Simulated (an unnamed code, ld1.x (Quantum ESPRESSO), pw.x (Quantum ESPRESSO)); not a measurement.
# pw.x on sc Tl: one setting changed

Potential: norm-conserving Troullier–Martins (Kleinman–Bylander form), ld1.x (Quantum ESPRESSO) 7.5, PBEsol; core [Xe] 4f14, reference 5d10 6s1.5 6p1.5; waves: 6p (bound): rc 2.45 bohr; 5d (bound): rc 1.45 bohr; 6s (bound): rc 1.62 bohr; local part: the s channel; core correction: a·sin(br)/r model core, default radius (core density twice the valence density).

The reference run (k-mesh 10³, cutoffs 120/480 Ry, Fermi–Dirac 0.01 Ry, mixing_beta 0.4, conv_thr 1e-9, no spin) gives 0.07 GPa at 31.205 Å³/atom, where all-electron LAPW gives -0.17 GPa. This run, with its own iteration cap, changes k-mesh points per axis to 1, a wrong or extreme entry chosen on purpose.

```
&control
  calculation='scf', prefix='x', pseudo_dir='./', outdir='./tmp', tstress=.true., disk_io='none'
/
&system
  ibrav=0, nat=1, ntyp=1, ecutwfc=120, ecutrho=480, nbnd=14,
  occupations='smearing', smearing='fd', degauss=0.01
/
&electrons
  conv_thr=1e-09, mixing_beta=0.4, electron_maxstep=70
/
ATOMIC_SPECIES
Tl 1.0 Tl.UPF
CELL_PARAMETERS angstrom
  3.14828999 0.00000000 0.00000000
  0.00000000 3.14828999 0.00000000
  0.00000000 0.00000000 3.14828999
ATOMIC_POSITIONS crystal
Tl 0.0000 0.0000 0.0000
K_POINTS automatic
1 1 1 0 0 0
```

```bash
pw.x < Tl.scf.in > Tl.scf.out
```

How does the run end?

It converges in 7 iterations; the free energy moves by -373.2 meV/atom and the pressure by -17.14 GPa. The result is not a property of the crystal.

```
Message from routine setup:
     using ibrav=0 with symmetry is DISCOURAGED, use correct ibrav instead
     lattice parameter (alat)  =       5.9494  a.u.
     unit-cell volume          =     210.5818 (a.u.)^3
     number of electrons       =        13.00
     number of Kohn-Sham states=           14
     kinetic-energy cutoff     =     120.0000  Ry
     charge density cutoff     =     480.0000  Ry
     scf convergence threshold =      1.0E-09
     Exchange-correlation= PBESOL
     number of k points=     1  Fermi-Dirac smearing, width (Ry)=  0.0100
     iteration #  1     ecut=   120.00 Ry     beta= 0.40
     total energy              =    -130.66060185 Ry
     estimated scf accuracy    <       0.01138684 Ry
     iteration #  2     ecut=   120.00 Ry     beta= 0.40
     total energy              =    -130.66155859 Ry
     estimated scf accuracy    <       0.00137879 Ry
     iteration #  3     ecut=   120.00 Ry     beta= 0.40
     total energy              =    -130.66181787 Ry
     estimated scf accuracy    <       0.00016000 Ry
     iteration #  4     ecut=   120.00 Ry     beta= 0.40
     total energy              =    -130.66182959 Ry
     estimated scf accuracy    <       0.00000066 Ry
     iteration #  5     ecut=   120.00 Ry     beta= 0.40
     total energy              =    -130.66182989 Ry
     estimated scf accuracy    <       0.00000015 Ry
     iteration #  6     ecut=   120.00 Ry     beta= 0.40
     total energy              =    -130.66182990 Ry
     estimated scf accuracy    <       0.00000006 Ry
     iteration #  7     ecut=   120.00 Ry     beta= 0.40
     the Fermi energy is    16.0845 ev
!    total energy              =    -130.66182991 Ry
     estimated scf accuracy    <          5.3E-11 Ry
     smearing contrib. (-TS)   =      -0.02703367 Ry
     The total energy is F=E-TS. E is the sum of the following terms:
     one-electron contribution =     -25.58923892 Ry
     hartree contribution      =      23.08737645 Ry
     xc contribution           =     -47.53609995 Ry
     ewald contribution        =     -80.59683383 Ry
     convergence has been achieved in   7 iterations
          total   stress  (Ry/bohr**3)                   (kbar)     P=     -170.72
     Message from routine punch:
     Nothing written, as per user request (disk_io='none')
```

The run took about 1.4 s on one core of a shared host (Neoverse-V1, 32 threads, 247 GiB, load 15).
